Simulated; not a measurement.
# YbLuO4, a known structure type with other elements, at an estimated volume

```xyz
12
Lattice="5.2904 0.0000 0.0000 -0.5892 5.4497 0.0000 0.0000 0.0000 5.6623" Properties=species:S:1:pos:R:3 pbc="T T T"
O     1.1645    2.3433    2.5537
O     3.8313    0.3815    2.5537
O     3.5367    3.1063    3.1086
O     0.8698    5.0682    3.1086
Yb    2.4979    1.3624    4.1477
Yb    2.2033    4.0872    1.5147
Lu   -0.1473    1.3624    1.1076
Lu   -0.4419    4.0872    4.5548
O     1.3990    0.0763    0.3058
O     3.5968    2.6485    0.3058
O     3.3022    5.3734    5.3566
O     1.1044    2.8011    5.3566
```

Level: r2SCAN, no spin polarisation; 500 eV; 4×4×3 Γ-centred mesh; tetrahedron occupations; fixed geometry.

Q: Give the Bader charges.

A: Bader charges in e: Yb +2.19, Lu +2.24, O -1.16 to -1.05. In the mean Lu gives up most and O takes most.

Q: Where is the largest force?

A: The largest is on O9 (and as large on other atoms): 1.03 eV/Å, components (-0.67, -0.55, -0.56). It makes 93° with the line to a nearest neighbour, Lu7 at 2.17 Å.

Q: Metal or insulator?

A: It is a metal, with about 24 states/eV a cell as the mean within 0.25 eV of the Fermi level, mostly O p (63 %) and Yb f (30 %).

Q: Is it stable against the elements?

A: -2.56 eV an atom against the elements' usual phases (free molecules for gases, crystals otherwise, with no correction for O₂ or N₂), so it is bound against them; other compounds may still compete. Relaxing would lower it.

Origin: a known structure type with other elements, at an estimated volume, so it need not be a known compound. Caveats: empty levels are not fully converged; no spin polarisation, so a magnetic state may lie lower; the k mesh is coarse if the cell is a metal; forces and stress under tetrahedra may miss the slope of the energy; f levels without a U or exact exchange are poorly placed.

The run behind this (12 atoms in its input) took 2.9 min on one thread (processor not recorded). The program was a development build.
